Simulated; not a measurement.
The calculation used DFT PBE, scalar-relativistic, plane waves, PAW. Settings: cutoff 420 eV, Γ-centred meshes spaced at most about 0.3 Å⁻¹, and about 0.25 Å⁻¹ or finer for metals (2π included), Gaussian smearing. No spin polarisation.

Temperature and zero-point effects are left out.

Two relaxed structures of CaTiOs₂Br₂:

A. Space group P-3m1 (No. 164), trigonal, a = 4.355 Å, c = 12.139 Å. Ca is surrounded by 6 Br at 2.94 Å; Ti is surrounded by 6 Os at 2.54 Å; Os is surrounded by 3 Ti at 2.54 Å and 3 Os at 2.60 Å; around Br lie 3 Ca at 2.94 Å.

B. Space group P4mm (No. 99), tetragonal, a = 3.627 Å, c = 11.474 Å. Around Ca lie 4 Br at 2.96 Å, 4 Os at 3.17 Å and 4 Ca at 3.63 Å; around Ti lie 4 Os at 2.60 Å and 4 Br at 2.99 Å; Os is surrounded by 4 Os at 2.56 Å, 2 Ti at 2.60 Å, 2 Ca at 3.17 Å, 4 Os at 3.63 Å and 2 Br at 3.85 Å; Br on its first site has 4 Ca at 2.96 Å and 4 Br at 3.63 Å; around Br on its second site lie 4 Ti at 2.99 Å, 4 Br at 3.63 Å and 4 Os at 3.85 Å.

Question: Which would you expect to be lower, and how large is the difference?

Answer: B is lower, by 0.32 eV/atom. A has space group P-3m1 (No. 164), 33.2 Å³/atom and no gap on its mesh; B has space group P4mm (No. 99), 25.2 Å³/atom and no gap. Counting Br atoms around Ca, Os and Ti (those within 1.25 times the shortest such distance or 1.15 times the sum of covalent radii; a plus sign parts nearer from farther groups; the shortest distance is added where it is long for a bond), A has Ca 6, Ti 6 from 5.2 Å, Os 4 from 4.9 Å and B has Ca 4, Ti 4, Os 2+2 from 3.8 Å. Both come from invented guesses.

Weakly bound directions are ill-defined at this level, which has no dispersion term (P-3m1, P4mm), and this can change margins and order among such cells. Spin–orbit coupling, which can matter for Os, is left out. Cells relaxed within their symmetry can be saddle points.
